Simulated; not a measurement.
Level of theory: DFT PBE, scalar-relativistic, plane waves, PAW. Several structures of Zr5Cl from a search were relaxed, and the powder pattern of one of them was computed from 10° to 70° in 2θ (λ = 1.5406 Å).

Cu Kα1 powder pattern (kinematic, no thermal factors).
```csv
2θ (°),relative intensity
24.80,2
31.14,10
31.74,29
32.37,3
34.17,10
37.01,100
37.58,16
40.70,2
44.15,1
45.06,5
49.99,10
55.39,1
56.55,21
61.22,12
65.97,7
66.32,3
67.45,7
67.75,1
69.53,15
69.89,14
```

Task: Which structure gives it?
A.

```cif
data_structure
_symmetry_space_group_name_H-M 'P-6m2'
_symmetry_Int_Tables_number 187
_cell_length_a 3.2524
_cell_length_b 3.2524
_cell_length_c 14.3485
_cell_angle_alpha 90.000
_cell_angle_beta 90.000
_cell_angle_gamma 120.000
_cell_volume 131.45
loop_
_atom_site_label
_atom_site_type_symbol
_atom_site_symmetry_multiplicity
_atom_site_Wyckoff_symbol
_atom_site_fract_x
_atom_site_fract_y
_atom_site_fract_z
_atom_site_occupancy
Zr1 Zr 2 h 0.33333 0.66667 0.14242 1
Zr2 Zr 2 g 0.00000 0.00000 0.32056 1
Zr3 Zr 1 d 0.33333 0.66667 0.50000 1
Cl1 Cl 1 a 0.00000 0.00000 0.00000 1
```

B.

```cif
data_structure
_symmetry_space_group_name_H-M 'P4/mmm'
_symmetry_Int_Tables_number 123
_cell_length_a 3.1730
_cell_length_b 3.1730
_cell_length_c 13.3459
_cell_angle_alpha 90.000
_cell_angle_beta 90.000
_cell_angle_gamma 90.000
_cell_volume 134.37
loop_
_atom_site_label
_atom_site_type_symbol
_atom_site_symmetry_multiplicity
_atom_site_Wyckoff_symbol
_atom_site_fract_x
_atom_site_fract_y
_atom_site_fract_z
_atom_site_occupancy
Zr1 Zr 2 h 0.50000 0.50000 0.16258 1
Zr2 Zr 2 g 0.00000 0.00000 0.32934 1
Zr3 Zr 1 d 0.50000 0.50000 0.50000 1
Cl1 Cl 1 a 0.00000 0.00000 0.00000 1
```

C.

```cif
data_structure
_symmetry_space_group_name_H-M 'P-3m1'
_symmetry_Int_Tables_number 164
_cell_length_a 3.2439
_cell_length_b 3.2439
_cell_length_c 14.6156
_cell_angle_alpha 90.000
_cell_angle_beta 90.000
_cell_angle_gamma 120.000
_cell_volume 133.19
loop_
_atom_site_label
_atom_site_type_symbol
_atom_site_symmetry_multiplicity
_atom_site_Wyckoff_symbol
_atom_site_fract_x
_atom_site_fract_y
_atom_site_fract_z
_atom_site_occupancy
Zr1 Zr 2 d 0.33333 0.66667 0.14957 1
Zr2 Zr 2 d 0.66667 0.33333 0.32295 1
Zr3 Zr 1 b 0.00000 0.00000 0.50000 1
Cl1 Cl 1 a 0.00000 0.00000 0.00000 1
```

Result: A. Its strongest line, at 2θ = 37.01°, has d = λ/(2 sin θ) = 2.427 Å and is the (1 0 3) reflection of the conventional P-6m2 cell with a = 3.252 Å, c = 14.348 Å. The others have their strongest lines at 34.2° (P-3m1); 34.7° (P4/mmm). In energy it is the lowest of those shown.

These are computed cells and needn't be stable.

Run times: 3 of the runs behind this (PBE cell relaxation; inputs of 6 atoms) took 52 s to 2.8 min of wall time each, on one thread of Intel Xeon at 2.5 GHz (Skylake/Cascade Lake). Launch command: `dft run input.yaml --threads 1 --pin off --max-ram 2560MiB --backend cpu --events-out ev --progress --plain --runs-dir out`. The hosts were shared, and the program was a development build.
